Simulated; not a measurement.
Relaxing SbP2

The calculation used an electronic-structure code, DFT PBE, scalar-relativistic, plane waves, PAW. Cutoff 420 eV, Γ-centred k mesh, Gaussian smearing, no spin polarisation in the final step.

A relaxed cell is given with its space group left out.

```yaml
crystal:
  lattice:
    - [4.26913, 0.00000, 0.00000]
    - [-2.13456, 3.69717, 0.00000]
    - [0.00000, 0.00000, 3.69072]
  atoms:
    - { symbol: Sb, position: [0.00000, 0.00000, 0.00000] }
    - { symbol: P, position: [0.33333, 0.66667, 0.50000] }
    - { symbol: P, position: [0.66667, 0.33333, 0.50000] }
```

The zero of energy is the elements' standard structures at the same level; no fitted shifts are applied.

(1) What space group does it have?

(2) How far does it lie from the elements in energy?

(3) Is it a metal?

Answers

(1) P6/mmm (No. 191). Conventional cell: a = 4.269 Å, c = 3.691 Å. Sb has 12 P at 3.08 Å; P is coordinated by 3 P at 2.46 Å.

(2) 0.54 eV/atom.

(3) Yes, bands cross the Fermi level on the 12×12×12 mesh.

The final run used a 12×12×12 mesh on its 3-atom cell and 0.10 eV smearing. For metals, differences of a few meV/atom aren't resolved. Spin–orbit coupling is left out. The cell came from a trial start, so SbP2 may not exist in this structure.

Cost: 5 runs of about 32 core-minutes in all, on Arm Neoverse V1 (shared hosts).